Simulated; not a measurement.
input.yaml

```yaml
crystal:
  lattice:
    - [2.5718956578, 0.0, 0.0]
    - [0.0, 2.5718956578, 0.0]
    - [0.0, 0.0, 2.5718956578]
  atoms:
    - { symbol: Pd, position: [0.0, 0.0, 0.0] }
hamiltonian:
  xc: rpbe
  pseudopotentials:
    kind: paw
    paw:
      Pd: "pseudopotentials/Pd.paw"
basis:
  ecutwfc: 420
  fft_grid_basis: typed
kpoints:
  mp_grid: { grid: [13, 13, 13], shift: [0, 0, 0] }
magnetization:
  spin_polarized: false
scf:
  occupations: { method: fermi_dirac, width: 0.1 }
  lower_state_search: "off"
output:
  stress: true
```

and its output:

```
Engine: dft, x86_64-unknown-linux-gnu
Pseudopotentials: kind: paw
Pseudopotential: Pd, paw, valence charge 18, recommended cutoff 420 eV (normal) 
Functional definition: RPBE
  parameter kappa = 0.804
  parameter beta = 0.06672455060314922
  exchange = rpbe_x(kappa = kappa, mu = beta*pi^2/3)
  correlation = pbe_c(beta = beta)
Crystal: 1 atoms, lattice volume = 17.012 Å³
Basis set: ecut = 420 eV, 341 PW (Γ)
Bands: 13, of which v1, the nominal top of the filled ones, is band 9 counted from 1 (8 counted from 0)
Symmetry: 48 space group operations
Space group: Pm-3m (ITA 221), of the structure as read, at distance tolerance 2.6e-5 Å
k-points: 84 of 2197
Non-local potential: Pd, projectors of the file, l = 0: 2, l = 1: 2, l = 2: 2, l = 3: 1
PAW form: soft (Blöchl's): semilocal exchange-correlation on the pseudo side does not see the compensation charge
PAW frozen core: Pd, regenerated for the run's functional, and the local potential with it (the file was generated under x = pbe(κ = 0.804, μ = 0.2195149727645171), c = pbe(β = 0.06672455060314922))
PAW one-centre angular grid: Pd, 590 points (default); XC on 64 Gauss nodes
Initial density: superposition of atomic densities (neutral atoms: chi_scale 0, normalization atom), corrected by the library's trained network
Initial wavefunctions: pseudopotential atomic-orbital guess
Functional: x = rpbe, c = pbe(β = 0.06672455060314922)
SCF iter   1: F=—  HF=-6980.087489 eV  |F-HF|=—  |Δ(HF+E_count)|=         —  Δρ=1.06e-2  dr2=1.27e-2  ethr=1.77e-3  ⟨swp⟩=5.0  Hψ=6247  notcnv=0
SCF iter   2: F=—  HF=-6980.084572 eV  |F-HF|=—  |Δ(HF+E_count)|=   2.92e-3  Δρ=4.13e-3  dr2=1.07e-3  ethr=7.07e-5  ⟨swp⟩=1.0  Hψ=1764  notcnv=0
SCF iter   3: F=—  HF=-6980.084473 eV  |F-HF|=—  |Δ(HF+E_count)|=   9.85e-5  Δρ=1.12e-3  dr2=9.55e-5  ethr=5.97e-6  ⟨swp⟩=1.0  Hψ=1098  notcnv=0
SCF iter   4: F=—  HF=-6980.084481 eV  |F-HF|=—  |Δ(HF+E_count)|=   8.09e-6  Δρ=1.14e-4  dr2=1.16e-6  ethr=5.31e-7  ⟨swp⟩=2.2  Hψ=1522  notcnv=0
iter 5 did not close the SCF: its close was put off for the readings that it lacked (scf_convergence_deferred on its scf_iter line)
SCF iter   5: F=-6980.084483 eV  HF=-6980.084483 eV  |F-HF|=3.50e-9  |Δ(HF+E_count)|=   1.07e-6  Δρ=6.42e-6  dr2=4.51e-9  ethr=6.42e-9  ⟨swp⟩=2.7  Hψ=1879  notcnv=0
SCF iter   6: F=-6980.084483 eV  HF=-6980.084483 eV  |F-HF|=4.15e-10  |Δ(HF+E_count)|=   4.75e-9  Δρ=1.99e-6  dr2=6.44e-10  ethr=2.51e-11  ⟨swp⟩=1.7  Hψ=3400  notcnv=0
SCF 1 converged in 6 iterations: F = -6980.084483 eV  dr2 = 6.44e-10
SCF converged after 6 iterations
Free energy (F): -6980.084483 eV
Harris-Foulkes:  -6980.084483 eV  (|F-HF|=4.15e-10)
Internal energy: -6980.043179 eV  (E = F + TS)
E sigma→0 (E₀):  -6980.063831 eV
Entropy (-TS):   -0.041303 eV (-41.303 meV/atom)
Fermi energy:    16.686794 eV
--- Per-component energies (eV) ---
  E_band       = -190.905031
  E_kinetic    = 515.374941
  E_local      = -2041.129233  (includes V_loc(G=0)·N_el)
  E_nonlocal   = 216.890086
  E_hartree    = 829.729296
  E_xc         = -168.710718
  E_vxc        = -211.266570  (∫ρ·V_xc dr)
  E_paw        = -3758.623508  (= ΣΔE_a)
  E_vpaw       = -330.231667  (= ΣTr[D̂ρ^β])
  E_aug_tail   = 0.000244  (compensation charges beyond the density's cutoff)
  E_ewald      = -2573.465446
  E_core_change = -0.108841  (= ΣΔE_core)
  E_smearing   = -0.041303  (= −TS)
  E_closure    = 0.000000  (closes the sum)
  Σ components = -6980.084483   (vs F -6980.084483, Δ=0.00e0)
--- Stress (GPa, compression-positive) ---
       10.821308      -0.000000       0.000000
       -0.000000      10.821308       0.000000
        0.000000       0.000000      10.821308
  P = ⅓ Tr σ = 10.8213 GPa (108.213 kbar)
```

Command:

```sh
dft run input.yaml --threads 2 --pin off --max-ram 5120MiB --backend cpu --events-out ev --progress --plain --runs-dir out
```

On 2 threads of Intel(R) Xeon(R) Platinum 8259CL CPU @ 2.50GHz (Skylake/Cascade Lake) (shared host) this took about 1.1 s of wall time and 1.7 s of CPU time.
